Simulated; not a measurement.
A set of 12 reactions (hydrogen abstraction), with CCSD(T)/CBS values in kJ/mol:

```json
{"reaction": "`[OH][SnH2][Cl]` + `[OH]`• → `[OH][SnH][Cl]`• + H₂O", "ΔE": "-202.6"}
{"reaction": "`N#[C][GeH3]` + `F[C](F)F`• → `N#[C][GeH2]`• + `FC(F)F`", "ΔE": "-95.8"}
{"reaction": "`[SH][GaH][Cl]` + `[OH]`• → `[SH][Ga][Cl]`• + H₂O", "ΔE": "-173.3"}
{"reaction": "BH₃ + `F[C](F)F`• → `[BH2]`• + `FC(F)F`", "ΔE": "-12.4"}
{"reaction": "`[OH][Ge]([F])([F])[F]` + `[SiH3]`• → `[O][Ge]([F])([F])[F]`• + SiH₄", "ΔE": "147.3"}
{"reaction": "`C[O][GaH][SH]` + `F[C](F)F`• → `C[O][Ga][SH]`• + `FC(F)F`", "ΔE": "-117.3"}
{"reaction": "`N#C[SiH3]` + `[OH]`• → `N#C[SiH2]`• + H₂O", "ΔE": "-121.7"}
{"reaction": "`[OH][SnH2][Cl]` + `[SiH3]`• → `[OH][SnH][Cl]`• + SiH₄", "ΔE": "-80.0"}
{"reaction": "BH₃ + Cl• → `[BH2]`• + HCl", "ΔE": "14.8"}
{"reaction": "`N#C[SiH3]` + `F[C](F)F`• → `N#C[SiH2]`• + `FC(F)F`", "ΔE": "-71.1"}
{"reaction": "`N#[C][SnH2][Cl]` + Cl• → `N#[C][SnH][Cl]`• + HCl", "ΔE": "-114.5"}
{"reaction": "`N#C[SiH3]` + H• → `N#C[SiH2]`• + H₂", "ΔE": "-52.8"}
```

Program: an electronic-structure code. Geometries: PBE0-D4/def2-TZVP. ΔE: electronic, gas phase. CCSD(T)/CBS adds triple-zeta CCSD(T) − MP2 to the extrapolated MP2 energy (def2 sets, frozen cores). Small cases extrapolate CCSD(T) itself. DFT in def2-TZVPP. B3LYP here is the variant with VWN-RPA as its local correlation; programs differ in this. HSE06 is defined as in plane-wave codes. Open shells (•) are unrestricted, without spin–orbit coupling. Spin–orbit coupling would lower the free atoms: a little for Cl. def2 core potentials past Kr. For Ga, Ge, Sn outer-core shells are correlated without core-valence functions, so the limit isn't a true one: a few kJ/mol of doubt a bond, and 10 to 20 or more in all where bonds break to atoms. Scalar relativity is left out up to krypton. Each species was taken in one conformer, which may not be the lowest.

(1) Give the mean, mean absolute and largest difference (level minus CCSD(T)/CBS, kJ/mol) for: r2SCAN-D4, B3LYP-D4, r2SCANh-D4, HSE06-D4, CAM-B3LYP-D4, PBE0, HSE06, CAM-B3LYP, HF/def2-SVP, SCS-MP2/def2-TZVPP, CCSD/def2-TZVPP, MP2/def2-QZVPP, HF/CBS(def2), CCSD/CBS(def2). (Best estimate.)

The largest T1 diagnostic in the set is 0.027, for `N#C[SiH2]`• (customary mark 0.045).

CCSD(T)/CBS is a level of theory with its own doubt, and the functionals carry their triple-zeta basis error, so these figures describe this set and don't rank the functionals.

## Answers

(1) The calculation gave: 
| level | mean | mean absolute | largest |
| --- | --- | --- | --- |
| r2SCAN-D4 | -4.0 | 8.6 | -20.2 |
| B3LYP-D4 | -3.1 | 8.7 | -17.4 |
| r2SCANh-D4 | -1.9 | 7.4 | -15.8 |
| HSE06-D4 | -3.2 | 4.8 | -14.4 |
| CAM-B3LYP-D4 | 1.4 | 6.0 | -13.9 |
| PBE0 | -3.1 | 4.9 | -13.8 |
| HSE06 | -3.6 | 5.2 | -14.9 |
| CAM-B3LYP | 0.9 | 5.9 | -14.3 |
| HF/def2-SVP | 28.9 | 40.5 | 90.9 |
| SCS-MP2/def2-TZVPP | 5.5 | 7.5 | 22.0 |
| CCSD/def2-TZVPP | 4.5 | 7.2 | 17.1 |
| MP2/def2-QZVPP | -0.6 | 12.0 | 26.1 |
| HF/CBS(def2) | 26.4 | 38.5 | 83.1 |
| CCSD/CBS(def2) | 2.4 | 3.4 | 7.1 |

Wall-clock times of runs on species here (2 to 9 atoms): CCSD(T)/def2-SVP single point (24 runs), 0.1 to 17 s each on 2 to 4 threads; CAM-B3LYP-D4/def2-TZVPP single point (24 runs), 0.1 to 13 s each on 2 to 4 threads; HSE06-D4/def2-TZVPP single point (7 runs), 0.45 to 5.5 s each on 2 threads; CCSD(T)/def2-QZVPP single point (11 runs), 0.15 to 58 s each on 2 to 4 threads, plus one NVIDIA H100 GPU for one of the runs; MP2/def2-QZVPP single point (13 runs), 6 to 48 s each on 2 to 4 threads; PBE0-D4/def2-TZVP vibrational analysis (24 runs), 0.15 s to 2.3 min each on 2 to 4 threads. They ran on various AMD EPYC and Arm Neoverse processors (where recorded). Some hosts and some GPUs were shared, so the times are rough. The program was a development build.
